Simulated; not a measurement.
**Relaxing Ni3Ge**

Method: DFT PBE, scalar-relativistic, plane waves, PAW. Cutoff 420 eV, Γ-centred k mesh, Gaussian smearing, no spin polarisation in the final step.

The start puts Ni3Ge on the Li3N structure type (P6/mmm, No. 191), with Ge in place of N, Ni in place of Li, at a guessed volume.

```
Ni Ge
1.0
     3.66674    0.00000    0.00000
    -1.83337    3.17549    0.00000
     0.00000    0.00000    3.86987
Ni Ge
3 1
Direct
  0.00000 0.00000 0.50000
  0.33333 0.66667 0.00000
  0.66667 0.33333 0.00000
  0.00000 0.00000 0.00000
```

Cell and atoms relax at zero pressure; the relaxation can't lower the symmetry of the start. After a coarse first stage the cell is made exact in the group found at 0.06 Å.

The zero of energy is the elements' standard structures at the same level; no fitted shifts are applied.

Problem. What does it relax into?

Solution. It keeps P6/mmm (No. 191). The result has the Li3N structure. Conventional cell: a = 4.118 Å, c = 4.470 Å. Ni on Wyckoff site b (1 atom of the primitive cell) is coordinated by 2 Ge at 2.23 Å; Ni on Wyckoff site c (2 atoms of the primitive cell) has 3 Ge at 2.38 Å and 3 Ni at 2.38 Å; Ge is coordinated by 2 Ni at 2.23 Å and 6 Ni at 2.38 Å.

```cif
data_structure
_symmetry_space_group_name_H-M 'P6/mmm'
_symmetry_Int_Tables_number 191
_cell_length_a 4.1176
_cell_length_b 4.1176
_cell_length_c 4.4699
_cell_angle_alpha 90.000
_cell_angle_beta 90.000
_cell_angle_gamma 120.000
_cell_volume 65.63
loop_
_atom_site_label
_atom_site_type_symbol
_atom_site_symmetry_multiplicity
_atom_site_Wyckoff_symbol
_atom_site_fract_x
_atom_site_fract_y
_atom_site_fract_z
_atom_site_occupancy
Ni1 Ni 1 b 0.00000 0.00000 0.50000 1
Ni2 Ni 2 c 0.33333 0.66667 0.00000 1
Ge1 Ge 1 a 0.00000 0.00000 0.00000 1
```

Problem. What are its volume, energy, density and gap?

Solution. The volume per atom is 16.41 Å³ and the density is 6.29 g/cm³. The energy over the elements is 0.55 eV/atom and the gap on the 15×15×10 mesh is 0 eV (a metal).

The final run used a 15×15×10 mesh on its 4-atom cell and 0.10 eV smearing. For metals, differences of a few meV/atom aren't resolved. A structure relaxed within its symmetry needn't be a true minimum.

Run times: 5 timed runs behind this took 1.4 s to 2.8 min of wall time each (median 28 s), on one thread (processor not recorded). Of these: PBE single point, 28 s; PBE cell relaxation (2 runs), 66 s to 2.8 min each. Launch command of the longest: `dft run input.yaml --threads 1 --pin off --max-ram 2560MiB --backend cpu --events-out ev --progress --plain --runs-dir out`. Each time covers all that its run computed. The program was a development build.
